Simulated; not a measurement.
Method: DFT PBE, scalar-relativistic, plane waves, PAW. Several structures of CoBr4 from a search were relaxed, and the powder pattern of one of them was computed from 10° to 70° in 2θ (λ = 1.5406 Å).

Cu Kα1 powder pattern (kinematic, no thermal factors).
```json
{"2θ (°)": "16.16", "relative intensity": "82"}
{"2θ (°)": "22.92", "relative intensity": "12"}
{"2θ (°)": "28.17", "relative intensity": "100"}
{"2θ (°)": "32.64", "relative intensity": "18"}
{"2θ (°)": "36.62", "relative intensity": "10"}
{"2θ (°)": "40.26", "relative intensity": "11"}
{"2θ (°)": "43.65", "relative intensity": "28"}
{"2θ (°)": "49.86", "relative intensity": "55"}
{"2θ (°)": "52.76", "relative intensity": "7"}
{"2θ (°)": "55.55", "relative intensity": "4"}
{"2θ (°)": "58.26", "relative intensity": "12"}
{"2θ (°)": "60.88", "relative intensity": "13"}
{"2θ (°)": "65.94", "relative intensity": "14"}
{"2θ (°)": "68.40", "relative intensity": "1"}
```

**Question.** Which structure gives it?
A.

Space group P-43m (No. 215). a = 6.096 Å, b = 6.096 Å, c = 6.096 Å, α = 90.00°, β = 90.00°, γ = 90.00°
| atom | site | symmetry | x | y | z |
| --- | --- | --- | --- | --- | --- |
| Co | 1a | -43m | 0.0000 | 0.0000 | 0.0000 |
| Br | 4e | .3m | 0.2161 | 0.2161 | 0.2161 |

B.

Space group R3m:H (No. 160). a = 7.967 Å, b = 7.967 Å, c = 13.090 Å, α = 90.00°, β = 90.00°, γ = 120.00°
```tsv
atom	site	symmetry	x	y	z
Co	3a	3m	0.3333	0.6667	0.0680
Br	9b	.m	0.4892	0.5108	0.1261
Br	3a	3m	0.3333	0.6667	0.8937
```

C.

Space group I-43m (No. 217). a = 7.753 Å, b = 7.753 Å, c = 7.753 Å, α = 90.00°, β = 90.00°, γ = 90.00°
```tsv
atom	site	symmetry	x	y	z
Co	2a	-43m	0.0000	0.0000	0.0000
Br	8c	.3m	0.3301	0.3301	0.3301
```

**Answer.** C. Its strongest line, at 2θ = 28.17°, has d = λ/(2 sin θ) = 3.165 Å and is the (2 1 1) reflection of the conventional I-43m cell with a = 7.753 Å. The others have their strongest lines at 25.3° (P-43m); 26.7° (R3m). In energy it is level with the lowest of those shown within the noise.

These are computed cells and needn't be stable.

Timing: 3 of the runs behind this (PBE cell relaxation; inputs of 5 atoms) needed 69 s to 1.8 min of wall time each, on one thread of Arm Neoverse V2. Launch command: `dft run input.yaml --threads 1 --pin off --max-ram 2560MiB --backend cpu --events-out ev --progress --plain --runs-dir out`. The hosts were shared, so the times are rough. The program was a development build.
